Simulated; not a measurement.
Theory: DFT PBE, scalar-relativistic, plane waves, PAW. Settings: cutoff 420 eV, Γ-centred meshes spaced at most about 0.3 Å⁻¹, and about 0.25 Å⁻¹ or finer for metals (2π included), Gaussian smearing. No spin polarisation.

These are static total energies at zero pressure.

Two relaxed structures of HfSnGeAu3:

A.

```yaml
crystal:
  lattice:
    - [4.54448, 0.00000, 0.00000]
    - [-2.27224, 3.93564, 0.00000]
    - [0.00000, 0.00000, 8.28088]
  atoms:
    - { symbol: Hf, position: [0.00000, 0.00000, 0.54116] }
    - { symbol: Sn, position: [0.66667, 0.33333, 0.28259] }
    - { symbol: Ge, position: [0.66667, 0.33333, 0.88449] }
    - { symbol: Au, position: [0.00000, 0.00000, 0.19220] }
    - { symbol: Au, position: [0.33333, 0.66667, 0.45225] }
    - { symbol: Au, position: [0.00000, 0.00000, 0.86346] }
```

B.

```yaml
crystal:
  lattice:
    - [5.51776, 0.00000, 0.00000]
    - [-2.75888, 4.77852, 0.00000]
    - [0.00000, 0.00000, 4.94706]
  atoms:
    - { symbol: Hf, position: [0.00000, 0.00000, 0.00000] }
    - { symbol: Sn, position: [0.33333, 0.66667, 0.00000] }
    - { symbol: Ge, position: [0.66667, 0.33333, 0.00000] }
    - { symbol: Au, position: [0.66999, 0.83499, 0.50000] }
    - { symbol: Au, position: [0.16501, 0.83499, 0.50000] }
    - { symbol: Au, position: [0.16501, 0.33001, 0.50000] }
```

Question: Which is lower in energy, and by how much?

Answer: B is lower, by 16 meV/atom. A has space group P3m1 (No. 156), 24.7 Å³/atom and no gap on its mesh; B has space group P-6m2 (No. 187), 21.7 Å³/atom and no gap. Counting Au, Hf or Sn atoms around Ge (for each partner element, those within 1.25 times its shortest distance or 1.15 times the sum of covalent radii, where it is the nearest in units of that sum or under 1.3; a plus sign parts groups by distance over the sum of covalent radii), A has Ge 3+1 and B has Ge 3+3. The denser one is the lower, and pressure would at first widen the difference. In A, Hf has 4 Au at 2.67–2.73 Å, 1 Au at 2.89 Å and 3 Sn at 3.39 Å; Sn is surrounded by 3 Au at 2.73 Å, 3 Au at 2.98 Å, 1 Ge at 3.30 Å and 3 Hf at 3.39 Å; around Ge lie 3 Au at 2.63 Å and 1 Sn at 3.30 Å; Au on its first site is surrounded by 1 Au at 2.72 Å, 3 Sn at 2.73 Å, 1 Hf at 2.89 Å and 3 Au at 3.39 Å; 2 more sites not described. In B, Hf is surrounded by 6 Au at 2.93 Å, 3 Ge at 3.19 Å and 3 Sn at 3.19 Å; around Sn lie 6 Au at 2.95 Å, 3 Hf at 3.19 Å and 3 Ge at 3.19 Å; around Ge lie 3 Hf at 3.19 Å and 3 Sn at 3.19 Å; Au is surrounded by 4 Au at 2.73–2.79 Å, 2 Hf at 2.93 Å and 2 Sn at 2.95 Å. Both come from invented guesses. The lowest form computed isn't among them: it has space group P3m1 (No. 156), 23.4 Å³/atom and lies 50 meV/atom below the best shown.

For metals, differences of a few meV/atom aren't resolved. These runs have no spin–orbit coupling, which can matter for Au and Hf. Cells relaxed within their symmetry can be saddle points. Some candidate types were left out of the draw beforehand, so a known form may be missing.
